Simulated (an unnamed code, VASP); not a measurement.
**BN: VASP beside the unnamed code**

```
B N
1.0
     2.63428    0.00000    0.00000
    -1.31714    2.17272    0.00000
     0.00000    0.00000   28.00000
B N
1 1
Direct
  0.33206 0.66411 0.50000
  0.66794 0.33589 0.50000
```

Change from the starting cell: strain along x +0.050, atoms relaxed.

Alike in both runs: functional PBE; dispersion D3(BJ); k mesh 12 × 12 × 1; occupations gaussian, width 0.02 eV; no spin polarisation.

The unnamed code relaxed the structure, and its values are those at the end. VASP's run is a single point on that final structure, the one shown.

```csv
,VASP,unnamed code
version,VASP 6.6.1,unnamed code
potentials or method,"VASP PAW PBE potentials, release 64 (B, N)","scalar-relativistic, plane waves, PAW"
plane-wave cutoff (eV),520,420
valence electrons in the cell,8,8
```

```csv
,VASP,unnamed code,unnamed code less VASP
gap on the k mesh at the Fermi level (eV),4.50,4.50,+0.002
least direct gap on the mesh (eV),4.50,4.50,+0.002
rms of the force components (eV/Å),0.003,0.004,+0.0016
```

The functional is the same, so the differences come from potentials, cutoffs and numerics. The unnamed code warned: «stress_scf_threshold_loose».
